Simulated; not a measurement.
# Two states of Mn2SnPdN

```xyz
5
Lattice="3.9547 -0.0033 -0.0034 -0.0033 3.8654 -0.0024 -0.0034 -0.0024 3.9503" Properties=species:S:1:pos:R:3 pbc="T T T"
Sn    3.9026    0.2570    3.9414
Pd    0.0497    1.7785    1.9788
Mn    1.9590    3.8491    1.8813
Mn    2.0067    1.9640    0.0936
N     2.1243    1.9654    1.9432
```

Level: PBE; 420 eV; 5×5×5 (shifted by 0, 0.5, 0.5 steps) mesh; fermi-dirac occupations (width 0.1 eV); the program, fixed geometry.

State A: Mn3 up, Mn4 down (collinear spin). State B: no moments (no spin polarisation).

Q: Which state is lower, and how do they differ?

A: State A is lower by 117.8 meV an atom at zero smearing; in free energy at this smearing B lies +106.2 meV an atom from A.

| state | free energy (meV/atom) | largest moment in a small sphere (μB) | net moment (μB/cell) | gap on mesh (eV) | pressure (GPa) | largest force (eV/Å) |
| --- | --- | --- | --- | --- | --- | --- |
| A | 0.0 | 2.18 | 0.27 | metal | 32.0 | 3.68 |
| B | 106.2 | 0.00 | 0.00 | metal | 20.7 | 3.60 |

Origin: a cell with a point defect, so it need not be a known compound. Caveats: semilocal functionals often miss the gap of such magnets; the k mesh is coarse if the cell is a metal; atoms or cell far from equilibrium; odd electron count without spin polarisation, so a magnetic state may lie lower.

Of two timed runs behind this (inputs of 5 atoms), the shorter took 72 s of wall time and the longer 2.4 min, on one thread (processor not recorded). The program was a development build.
